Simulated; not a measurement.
The calculation used an electronic-structure code, DFT PBE, scalar-relativistic, plane waves, PAW. All cells share a 420 eV cutoff and Γ-centred k meshes spaced at most about 0.3 Å⁻¹ (about 0.25 or finer for metals, 2π included). No spin polarisation.

Temperature and zero-point effects are left out.

Question: Order these relaxed structures of Hf2Ge3 by energy, lowest first, with the energy over the lowest of them.
A.

```
Hf Ge
1.0
     6.28261    0.00000    0.00000
     0.00000    6.28261    0.00000
     0.00000    0.00000    6.28261
Hf Ge
4 6
Direct
  0.25000 0.25000 0.25000
  0.25000 0.75000 0.75000
  0.75000 0.75000 0.25000
  0.75000 0.25000 0.75000
  0.00000 0.50000 0.50000
  0.00000 0.50000 0.00000
  0.50000 0.00000 0.50000
  0.00000 0.00000 0.50000
  0.50000 0.00000 0.00000
  0.50000 0.50000 0.00000
```

B.

```
Hf Ge
1.0
     5.88467    0.00000    0.00000
    -2.94234    5.09628    0.00000
     0.00000    0.00000    4.25386
Hf Ge
2 3
Direct
  0.33333 0.66667 0.50000
  0.66667 0.33333 0.50000
  0.50000 0.50000 0.00000
  0.50000 0.00000 0.00000
  0.00000 0.50000 0.00000
```

C.

```
Hf Ge
1.0
     3.80459    0.00000    0.00000
    -1.90229    3.29487    0.00000
     0.00000    0.00000   16.06746
Hf Ge
4 6
Direct
  0.33333 0.66667 0.35162
  0.66667 0.33333 0.85162
  0.66667 0.33333 0.64838
  0.33333 0.66667 0.14838
  0.33333 0.66667 0.54038
  0.66667 0.33333 0.04038
  0.66667 0.33333 0.45962
  0.33333 0.66667 0.95962
  0.00000 0.00000 0.25000
  0.00000 0.00000 0.75000
```

D.

```
Hf Ge
1.0
     3.80062    0.00000    0.00000
     0.00000    3.81835    0.00000
     0.00000    0.00000   12.60500
Hf Ge
4 6
Direct
  0.50000 0.50000 0.32815
  0.00000 0.50000 0.08793
  0.00000 0.00000 0.67185
  0.50000 0.00000 0.91207
  0.50000 0.00000 0.12834
  0.00000 0.00000 0.27392
  0.50000 0.00000 0.50068
  0.00000 0.50000 0.49932
  0.00000 0.50000 0.87166
  0.50000 0.50000 0.72608
```

E.

```
Hf Ge
1.0
     4.70213    0.00000    0.00000
    -2.35106    4.07216    0.00000
     0.00000    0.00000    5.56728
Hf Ge
2 3
Direct
  0.33333 0.66667 0.12414
  0.66667 0.33333 0.87586
  0.00000 0.00000 0.00000
  0.33333 0.66667 0.61789
  0.66667 0.33333 0.38211
```

Answer: D (0 meV/atom), C (169 meV/atom), B (359 meV/atom), E (396 meV/atom), A (749 meV/atom). Forms: D Pmmn; C P6_3/mmc; B P6/mmm; E P-3m1; A Pn-3m. Counting Ge atoms around Hf (those within 1.25 times the shortest such distance or 1.15 times the sum of covalent radii, 1.27 where that leaves under three; a plus sign parts nearer from farther groups; a slash parts the counts of unlike sites): D has Hf 5+2/8+2; C has Hf 7; B has Hf 6; E has Hf 8; A has Hf 6. C holds Ge–Ge nets (shortest 2.55 Å) (bonds between like non-metal atoms; other contacts aren't counted). All come from invented guesses.

These runs have no spin–orbit coupling, which can matter for Hf. Cells relaxed within their symmetry can be saddle points. Some types were kept out of the candidates beforehand, so the set may lack a known form.
